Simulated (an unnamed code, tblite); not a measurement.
## A script for CaPb3S4 (GFN2-xTB)

These are simulated results from tblite 0.8.0, not measurements. The cell was built from a prototype and was relaxed with r2SCAN in plane waves (unnamed code). It may be hypothetical. All runs are without spin polarisation.

Space group Pm-3m (No. 221), cubic; conventional cell a = 5.923 Å, 25.97 Å³ an atom. Pb is surrounded by 6 S at 2.96 Å; S is surrounded by 4 Pb at 2.96 Å and 2 Ca at 2.96 Å; Ca is surrounded by 6 S at 2.96 Å; S is surrounded by 6 Pb at 2.96 Å.

tblite solves periodic systems at the zone centre alone, so the script builds a cluster of 2×2×2 conventional cells (64 atoms), which folds in a coarse mesh of k points.

run.py reads:

```python
import json
from ase import Atoms
from ase.build import make_supercell
from ase.units import Bohr, GPa, Hartree
from tblite.interface import Calculator

atoms = Atoms(['Pb', 'S', 'Pb', 'S', 'Pb', 'S', 'Ca', 'S'],
              cell=[[5.92277485, 0.0, 0.0], [0.0, 5.92277485, 0.0], [0.0, 0.0, 5.92277485]],
              scaled_positions=[[0.5, 0.0, 0.0], [0.0, 0.5, 0.5], [0.0, 0.5, 0.0], [0.5, 0.0, 0.5], [0.0, 0.0, 0.5], [0.5, 0.5, 0.0], [0.5, 0.5, 0.5], [0.0, 0.0, 0.0]],
              pbc=True)
cluster = make_supercell(atoms, [[2, 0, 0], [0, 2, 0], [0, 0, 2]])
calc = Calculator('GFN2-xTB', cluster.numbers, cluster.positions / Bohr, lattice=cluster.cell[:] / Bohr, periodic=cluster.pbc)
calc.set('temperature', 0.02 / Hartree)
calc.set('max-iter', 150)
res = calc.singlepoint()
levels = res.get('orbital-energies') * Hartree
nv = round(res.get('orbital-occupations').sum() / 2)
cells = len(cluster) // len(atoms)
out = {'energy_per_cell': res.get('energy') * Hartree / cells, 'homo': levels[nv - 1], 'lumo': levels[nv],
       'stress': (-res.get('virial') * Hartree / cluster.get_volume() / GPa).tolist(), 'charges': res.get('charges')[:len(atoms)].tolist(), 'electrons': 2 * nv / cells}
json.dump(out, open('results.json', 'w'))
for key, value in out.items():
    print(key, value)
```

Command: `python run.py`.

What it printed:

```
------------------------------------------------------------
  cycle        total energy    energy error   density error
------------------------------------------------------------
      1     -161.7000821191  -1.6185778E+02   3.9947718E-01
      2     -165.6803774313  -3.9802953E+00   1.4098819E-01
      3     -166.2890154687  -6.0863804E-01   3.8359988E-02
      4     -166.3045424282  -1.5526959E-02   1.3042024E-02
      5     -166.2961838554   8.3585728E-03   1.4478302E-02
      6     -166.2839245600   1.2259295E-02   1.9465247E-02
      7     -166.3034439690  -1.9519409E-02   7.9610618E-03
      8     -166.3083451586  -4.9011896E-03   1.0028712E-03
      9     -166.3083513825  -6.2238779E-06   6.5350988E-04
     10     -166.3083805058  -2.9123323E-05   2.2568742E-04
     11     -166.3083826646  -2.1588011E-06   1.3086473E-04
     12     -166.3083836705  -1.0058970E-06   2.3721137E-05
     13     -166.3083836965  -2.6031699E-08   5.1243754E-06
------------------------------------------------------------

energy_per_cell -565.6852034818639
homo -10.155978421051111
lumo -9.459838232558097
stress [[-1.45871627066095, 1.7266304815549813e-08, 1.7266290964248722e-08], [1.7266304799013364e-08, -1.4587162706610093, 1.72663301288276e-08], [1.7266290961136647e-08, 1.7266330114732482e-08, -1.4587162706610015]]
charges [0.6210131694181378, -0.6317824360897275, 0.6210131694181564, -0.63178243608986, 0.6210131694181489, -0.6317824360897116, 0.6661832679526745, -0.6338705304335319]
electrons 38.0
```

The cycle table is in hartree for the whole cluster, and the lines after it are in eV (the energy for one cell). The printed stress is in GPa and positive in compression, and the pressure is its mean diagonal.

GFN2-xTB gives a gap of 0.70 eV. On the same cell, plane-wave PBE (unnamed code, 4×4×4 k points and the special points) gives a gap of 0.42 eV and r2SCAN a gap of 0.68 eV; on shared hosts these took about 6.9 and 16 core-seconds on the 8-atom cell. Spin-orbit coupling, left out in all these runs, can cut or reorder the gap by tenths of an eV, up to about 1 eV with Pb or Bi. xTB was fitted to molecules, so gaps, charges and pressures of solids can be far off, and the gap also depends on the size of the cluster.

The same script was run on cells scaled at fixed shape and fractional coordinates:

```tsv
volume (Å³/atom)	energy (meV/atom)	pressure (GPa, positive in compression)	gap (eV)
22.85	25.5	4.62	0.65
24.41	-2.3	1.08	0.69
25.97	0.0	-1.46	0.70
27.53	23.5	-3.25	0.67
29.09	56.5	-3.86	0.65
```

The pressure crosses zero near 25.1 Å³/atom, but the curve is too rough for a fit.

xTB was fitted mostly to molecules, and a small cluster samples few k points, so gaps, pressures and kinks along a curve can be far from a solid's.

Spin-orbit coupling is left out; in compounds of Pb, Bi, Tl or Hg it can lower a gap by up to about 1 eV, split its edges or invert the bands.
